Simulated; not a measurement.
**Cd started on a Ti site in rutile TiO2, 72 atoms, charge −2**

All numbers come from an electronic-structure code (PAW, plane waves, no spin–orbit coupling) at the single k point (¼, ¼, ¼) without its symmetry partners. The atoms were relaxed with PBEsol in a fixed cell; other functionals are single points on those atoms unless said otherwise. The valence top and gap of the host come from its small cell on a dense mesh, with the band extrema sought between the mesh points, lined up by the mean potential, PBEsol gap 1.87 eV, HSE06 gap 3.40 eV, r²SCAN gap 2.24 eV. The charge correction uses an assumed dielectric constant of 100.

Cell: a = 9.183 Å, b = 9.183 Å, c = 8.817 Å, α = 90.00°, β = 90.00°, γ = 90.00°.

Nearest atoms after relaxation, from the placed atom (for vacancies from the middle of the vacant sites): O at 2.12 Å, O at 2.12 Å, O at 2.20 Å, O at 2.20 Å, O at 2.20 Å, O at 2.20 Å, Ti at 2.96 Å, Ti at 2.96 Å.

Chemical potentials μ are those of reference phases of the elements at zero temperature by the same functional (the usual solids, diamond for C, grey Sn, and the molecules H2, N2, O2, F2, Cl2, Br2 and S8).

| functional | E(defect) − E(host) − Σ nμ + q·E_VBM (eV) | monopole (eV) | alignment (eV) | formation energy at E_F = VBM (eV) | moment (μB) | wall time, shared host |
| --- | --- | --- | --- | --- | --- | --- |
| PBEsol | 9.49 | 0.09 | -0.16 | 9.42 | 0 (no spin) | 41 s on NVIDIA H100 (relaxation) |
| HSE06 | 11.82 | 0.09 | -0.12 | 11.79 | 0 (no spin) | 97 s on NVIDIA H100 |
| r²SCAN | 10.27 | 0.09 | -0.15 | 10.21 | 0 (no spin) | 27 s on NVIDIA H100 |

HSE06 one-electron levels near the gap (the ten most localised at most), from the host's valence top, not corrected for the charge's images:

```
level (eV)  spin  filling  atoms sharing it  element of the atom with most weight
     -0.28  both     2.00              19.0                                     O
     -0.05  both     2.00              36.1                                spread
      3.61  both     0.00              18.7                                    Ti
      3.62  both     0.00              14.3                                    Ti
```

r²SCAN one-electron levels near the gap (the ten most localised at most), from the host's valence top, not corrected for the charge's images:

| level (eV) | spin | filling | atoms sharing it | element of the atom with most weight |
| --- | --- | --- | --- | --- |
| -0.29 | both | 2.00 | 17.8 | O |
| -0.05 | both | 2.00 | 39.9 | spread |
| 2.45 | both | 0.00 | 14.9 | Ti |
| 2.45 | both | 0.00 | 18.9 | Ti |

All elements are taken at their own reference at once; growth conditions shift these energies, within the limits that competing phases set.

One k point and a cell of this size can leave errors of several tenths of an eV in such numbers.
